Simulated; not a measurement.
## Two states of EuAl₄Si₂Ni

```
Eu Ni Al Si
1.0
     4.18602    0.04903    0.02721
     0.04903    3.97228   -0.02257
     0.05366   -0.04450    7.97736
Eu Ni Al Si
1 1 4 2
Direct
  0.02309 0.06056 0.46682
  0.00363 0.99928 0.96793
  0.99923 0.53459 0.16998
  0.50715 0.04923 0.17398
  0.03171 0.47802 0.86075
  0.48780 0.02223 0.84071
  0.49197 0.54304 0.36552
  0.55673 0.52893 0.62674
```

Single point with PBE, with U_eff = 3.92 eV on Eu f, U_eff = 3.48 eV on Ni d (all-electron-ortho-atomic projectors). Cutoff 420 eV, PAW datasets, 4×5×3 (shifted by 0, 0.5, 0.5 steps) k mesh, gaussian filling (width 0.0595 eV).

State A: Eu1 up (collinear spin). State B: no moments (no spin polarisation).

Q: Which state is lower, and how do they differ?

A: State A is lower by 948.6 meV an atom at zero smearing.

```tsv
state	free energy (meV/atom)	largest moment in a small sphere (μB)	net moment (μB/cell)	gap on mesh (eV)	pressure (GPa)	largest force (eV/Å)
A	0.0	6.74	6.94	metal	10.8	3.65
B	948.5	0.00	0.00	metal	9.0	3.45
```

Origin: a cell with a point defect, so it need not be a known compound. Caveats: the k mesh is coarse if the cell is a metal; atoms or cell far from equilibrium; open f shell without moments.

Of two timed runs behind this (inputs of 8 atoms), the shorter needed 3.2 min of wall time and the longer 11 min, on one thread (processor not recorded). The program was a development build.
